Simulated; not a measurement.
**Ta, fcc: geometry optimisation**

Level of theory: DFT, BLYP, plane waves (420 eV) with PAW, scalar-relativistic. (PAW data from PBE, frozen cores regenerated.)

k-point mesh 13×13×13, Fermi-Dirac smearing 0.1 eV, no spin polarisation. Cell and atoms relax.

Starting structure:

```
CELL_PARAMETERS angstrom
0.00000 2.08252 2.08252
2.08252 0.00000 2.08252
2.08252 2.08252 0.00000
ATOMIC_POSITIONS crystal
Ta 0.00000 0.00000 0.00000
```

Question: What cell does the relaxation end in?

Answer: Fm-3m with a = 4.265 Å; 19.39 Å³ per atom against 18.06 at the start (7.4 %).

Question: How much energy does the relaxation gain?

Answer: 57.0 meV per atom.

Path of the relaxation (the plane waves are chosen anew near the end, which can shift the energy a little):

```
step  E − E(final) (meV/atom)  V (Å³/atom)  P (GPa)  max force (eV/Å)
   0                    56.97       18.063    14.51             0.000
   1                    53.69       20.836   -11.07             0.000
   2                     1.10       19.538    -1.30             0.000
   3                     0.48       19.378     0.15             0.000
   4                     0.47       19.394     0.00             0.000
   5                     0.00       19.394     0.02             0.000
```

Cost: the BLYP relaxation behind this took 3.7 s of wall time on 2 threads of Intel Xeon Platinum 8259CL (Skylake/Cascade Lake). The host was shared with other jobs. The program was a development build.
